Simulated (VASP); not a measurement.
**VASP 6.6.1, r²SCAN single-point calculation, MgTe (zincblende)**

INCAR

```
EDIFF = 1E-7
METAGGA = R2SCAN
IBRION = -1
LCHARG = .FALSE.
ALGO = Normal
ISIF = 2
NELM = 120
LREAL = .FALSE.
PREC = Accurate
LASPH = .TRUE.
NBANDS = 11
SIGMA = 0.01
LWAVE = .FALSE.
ISMEAR = 0
NSW = 0
ENCUT = 520
```

KPOINTS

```
KPOINTS created by Atomic Simulation Environment
0
Gamma
8 8 8
0 0 0
```

KPOINTS_OPT

```
special points
6
Reciprocal
0.0000000000 0.0000000000 0.0000000000 1
-0.5000000000 -0.5000000000 0.0000000000 1
-0.3750000000 -0.3750000000 0.2500000000 1
-0.3750000000 0.0000000000 0.3750000000 1
0.0000000000 0.0000000000 0.5000000000 1
-0.5000000000 -0.2500000000 0.2500000000 1
```

POSCAR

```
Mg Te
 1.0000000000000000
     0.0000000000000000    3.2331115452892232    3.2331115452892232
     3.2331115452892232    0.0000000000000000    3.2331115452892232
     3.2331115452892232    3.2331115452892232    0.0000000000000000
 Mg  Te
   1   1
Cartesian
  0.0000000000000000  0.0000000000000000 -0.0000000000000000
  1.6165557726446114  1.6165557726446114  1.6165557726446114
```

VASP ran with the recommended PBE PAW datasets (8 valence electrons in the cell).

Command

```
mpirun -np 1 vasp_std
```

OSZICAR

```
N       E                     dE             d eps       ncg     rms          rms(c)
DAV:   1    -0.283999704279E+01   -0.28400E+01   -0.30396E+03   638   0.554E+02
DAV:   2    -0.311920290120E+02   -0.28352E+02   -0.27152E+02   782   0.851E+01
DAV:   3    -0.327756581320E+02   -0.15836E+01   -0.15808E+01   780   0.217E+01
DAV:   4    -0.327962911301E+02   -0.20633E-01   -0.20632E-01   759   0.303E+00
DAV:   5    -0.327967693082E+02   -0.47818E-03   -0.47818E-03   765   0.458E-01    0.322E+00
DAV:   6    -0.316572292757E+02    0.11395E+01   -0.45339E-01   650   0.322E+00    0.276E+00
DAV:   7    -0.316728170108E+02   -0.15588E-01   -0.20787E-01   722   0.202E+00    0.141E+00
DAV:   8    -0.316788741932E+02   -0.60572E-02   -0.67596E-03   779   0.539E-01    0.322E-01
DAV:   9    -0.316791372121E+02   -0.26302E-03   -0.67208E-04   750   0.158E-01    0.135E-01
DAV:  10    -0.316791571609E+02   -0.19949E-04   -0.25883E-05   754   0.344E-02    0.426E-02
DAV:  11    -0.316791663928E+02   -0.92319E-05   -0.15103E-05   695   0.249E-02    0.119E-02
DAV:  12    -0.316791660827E+02    0.31009E-06   -0.29060E-07   788   0.313E-03    0.770E-03
DAV:  13    -0.316791661726E+02   -0.89831E-07   -0.25696E-07   689   0.378E-03
   1 F= -.31679166E+02 E0= -.31679166E+02  d E =-.338132E-63
       N       E                     dE             ncg
DAV:   1     0.416526375496E+03   -0.12655E+04      132
DAV:   2     0.254164448870E+03   -0.16236E+03      156
DAV:   3     0.246809898067E+03   -0.73546E+01      170
DAV:   4     0.246704062102E+03   -0.10584E+00      194
DAV:   5     0.246702903427E+03   -0.11587E-02      153
DAV:   6     0.246702860536E+03   -0.42891E-04      205
DAV:   7     0.246702858775E+03   -0.17606E-05      134
DAV:   8     0.246702858686E+03   -0.89263E-07      157
```

From OUTCAR

```
k-points           NKPTS =     29   k-points in BZ     NKDIM =     29   number of bands    NBANDS=     11

   NELECT =       8.0000    total number of electrons

   dimension x,y,z NGX =    36 NGY =   36 NGZ =   36
   dimension x,y,z NGXF=    72 NGYF=   72 NGZF=   72

  energy-cutoff  :      520.00
  volume of cell :       67.59
      direct lattice vectors                 reciprocal lattice vectors
     0.000000000  3.233111545  3.233111545    -0.154649783  0.154649783  0.154649783
     3.233111545  0.000000000  3.233111545     0.154649783 -0.154649783  0.154649783
     3.233111545  3.233111545  0.000000000     0.154649783  0.154649783 -0.154649783

 k-points in reciprocal lattice and weights: KPOINTS created by Atomic Simulation Env
   0.00000000  0.00000000  0.00000000       0.002
   0.12500000  0.00000000  0.00000000       0.016
   0.25000000  0.00000000  0.00000000       0.016
   0.37500000  0.00000000  0.00000000       0.016
   0.50000000  0.00000000  0.00000000       0.008
   0.12500000  0.12500000  0.00000000       0.012
   0.25000000  0.12500000  0.00000000       0.047
   0.37500000  0.12500000  0.00000000       0.047
   ...

 E-fermi :   1.7301

 k-point     1 :       0.0000    0.0000    0.0000
  band No.  band energies     occupation
      1      -8.8779      2.00000
      2       1.6135      2.00000
      3       1.6135      2.00000
      4       1.6135      2.00000
      5       4.7018      0.00000
      6       7.5936      0.00000
      7       7.5936      0.00000
      8       7.5936      0.00000
      9      10.7347      0.00000
     10      10.7347      0.00000
     11      11.0993      0.00000

 k-point     2 :       0.1250    0.0000    0.0000
  band No.  band energies     occupation
      1      -8.7993      2.00000
      2       0.8758      2.00000
      3       1.5425      2.00000
      4       1.5425      2.00000
      5       5.3116      0.00000
      6       7.5457      0.00000
      7       7.7687      0.00000
      8       7.7687      0.00000
      9      10.2571      0.00000
     10      10.2571      0.00000
     11      11.6052      0.00000

 k-point     3 :       0.2500    0.0000    0.0000
  band No.  band energies     occupation
      1      -8.5946      2.00000
      2      -0.3360      2.00000
      3       1.3853      2.00000
      4       1.3853      2.00000
      5       5.6738      0.00000
      6       7.9247      0.00000
      7       7.9247      0.00000
      8       8.2791      0.00000
      9      10.2074      0.00000
     10      10.2074      0.00000
     11      11.1240      0.00000

 k-point     4 :       0.3750    0.0000    0.0000
  band No.  band energies     occupation
      1      -8.3634      2.00000
      2      -1.2707      2.00000
      3       1.2445      2.00000
      4       1.2445      2.00000
      5       5.5116      0.00000
      6       7.7365      0.00000
      7       7.7365      0.00000
      8       9.3158      0.00000
      9      11.2226      0.00000
     10      11.2886      0.00000
     11      11.2886      0.00000

 k-point     5 :       0.5000    0.0000    0.0000
  band No.  band energies     occupation
      1      -8.2577      2.00000
      2      -1.6222      2.00000
      3       1.1902      2.00000
      4       1.1902      2.00000
      5       5.4204      0.00000
      6       7.6197      0.00000
      7       7.6197      0.00000
      8       9.4814      0.00000
      9      12.1426      0.00000
     10      12.9388      0.00000
     11      12.9388      0.00000

 k-point     6 :       0.1250    0.1250    0.0000
  band No.  band energies     occupation
      1      -8.7731      2.00000
      2       0.8869      2.00000
      3       1.3884      2.00000
      4       1.3884      2.00000
      5       5.5887      0.00000
      6       7.0431      0.00000
      7       8.0717      0.00000
      8       8.0717      0.00000
      9       9.4116      0.00000
     10      10.9474      0.00000
     11      12.0013      0.00000

 k-point     7 :       0.2500    0.1250    0.0000
  band No.  band energies     occupation
      1      -8.6097      2.00000
      2      -0.0308      2.00000
      3       1.1863      2.00000
      4       1.2268      2.00000
      5       6.1294      0.00000
      6       6.9742      0.00000
      7       8.1647      0.00000
      8       8.4496      0.00000
      9       9.4827      0.00000
     10      11.0004      0.00000
     11      12.2122      0.00000

 k-point     8 :       0.3750    0.1250    0.0000
  band No.  band energies     occupation
      1      -8.3836      2.00000
      2      -0.9745      2.00000
      3       0.9816      2.00000
      4       1.0549      2.00000
      5       6.0135      0.00000
      6       7.3605      0.00000
      7       8.3366      0.00000
      8       8.3852      0.00000
      9      10.7266      0.00000
     10      11.8514      0.00000
     11      11.9105      0.00000

 k-point     9 :       0.5000    0.1250    0.0000
  band No.  band energies     occupation
      1      -8.2296      2.00000
      2      -1.4869      2.00000
      3       0.7615      2.00000
      4       1.0527      2.00000
      5       5.9211      0.00000
      6       7.2332      0.00000
      7       8.0585      0.00000
      8       9.5691      0.00000
      9      11.1950      0.00000
     10      12.7488      0.00000
     11      12.7988      0.00000

 k-point    10 :      -0.3750    0.1250    0.0000
  band No.  band energies     occupation
      1      -8.2651      2.00000
      2      -1.3724      2.00000
      3       0.6799      2.00000
      4       1.1786      2.00000
      5       6.0048      0.00000
      6       7.3406      0.00000
      7       7.9599      0.00000
      8       9.5178      0.00000
      9      10.9398      0.00000
     10      11.6428      0.00000
     11      12.7917      0.00000

 k-point    11 :      -0.2500    0.1250    0.0000
  band No.  band energies     occupation
      1      -8.4610      2.00000
      2      -0.6887      2.00000
      3       0.7924      2.00000
      4       1.3757      2.00000
      5       6.1919      0.00000
      6       7.6202      0.00000
      7       8.0329      0.00000
      8       8.3497      0.00000
      9       9.6621      0.00000
     10      11.5080      0.00000
     11      12.2346      0.00000

 k-point    12 :      -0.1250    0.1250    0.0000
  band No.  band energies     occupation
      1      -8.6781      2.00000
      2       0.2364      2.00000
      3       1.1310      2.00000
      4       1.5353      2.00000
      5       5.9536      0.00000
      6       7.3325      0.00000
      7       7.8888      0.00000
      8       8.2027      0.00000
      9       9.5055      0.00000
     10      10.5405      0.00000
     11      12.4199      0.00000

 k-point    13 :       0.2500    0.2500    0.0000
  band No.  band energies     occupation
      1      -8.4993      2.00000
      2      -0.2460      2.00000
      3       0.9313      2.00000
      4       0.9313      2.00000
      5       6.0483      0.00000
      6       6.3538      0.00000
      7       9.0096      0.00000
      8       9.2625      0.00000
      9       9.2625      0.00000
     10      11.5842      0.00000
     11      13.8825      0.00000

 k-point    14 :       0.3750    0.2500    0.0000
  band No.  band energies     occupation
      1      -8.3139      2.00000
      2      -0.8304      2.00000
      3       0.6031      2.00000
      4       0.7662      2.00000
      5       5.7976      0.00000
      6       6.5120      0.00000
      7       8.7888      0.00000
      8       9.5453      0.00000
      9      10.9765      0.00000
     10      12.3529      0.00000
     11      13.5773      0.00000

 k-point    15 :       0.5000    0.2500    0.0000
  band No.  band energies     occupation
      1      -8.1578      2.00000
      2      -1.2231      2.00000
      3       0.1387      2.00000
      4       0.7606      2.00000
      5       5.7663      0.00000
      6       7.3943      0.00000
      7       8.7161      0.00000
      8       9.2373      0.00000
      9      11.7105      0.00000
     10      12.8252      0.00000
     11      13.8637      0.00000

 k-point    16 :      -0.3750    0.2500    0.0000
  band No.  band energies     occupation
      1      -8.1396      2.00000
      2      -1.2204      2.00000
      3      -0.1478      2.00000
      4       0.9159      2.00000
      5       6.0154      0.00000
      6       7.8729      0.00000
      7       8.9207      0.00000
      8       9.2819      0.00000
      9      10.7400      0.00000
     10      10.9163      0.00000
     11      13.6170      0.00000

 ...

  Total       -0.0433104     -0.0433104     -0.0433104     -0.0000000      0.0000000     -0.0000000
  in kB       -1.0266222     -1.0266222     -1.0266222     -0.0000000      0.0000000     -0.0000000
  external PRESSURE =      -1.0266222 kB  Pullay stress =       0.0000000 kB

 POSITION                                       TOTAL-FORCE (eV/Angst)
 -----------------------------------------------------------------------------------
      0.00000      0.00000      0.00000         0.000000      0.000000      0.000000
      1.61656      1.61656      1.61656        -0.000000     -0.000000     -0.000000
 -----------------------------------------------------------------------------------
    total drift:                               -0.000002     -0.000002     -0.000002

  FREE ENERGIE OF THE ION-ELECTRON SYSTEM (eV)
  ---------------------------------------------------
  free  energy   TOTEN  =       -31.6791661726 eV

  energy  without entropy=      -31.6791661726  energy(sigma->0) =      -31.67916617
```

The gap between bands v and c is 3.09 eV. The least direct gap is 3.09 eV and the pressure is -0.1 GPa.

Band v is the last that the valence electrons fill when counted band by band, and c is the next.

The run took about 60 s on one core of a shared host (Intel Xeon Platinum 8488C) and held 0.22 GiB at most.
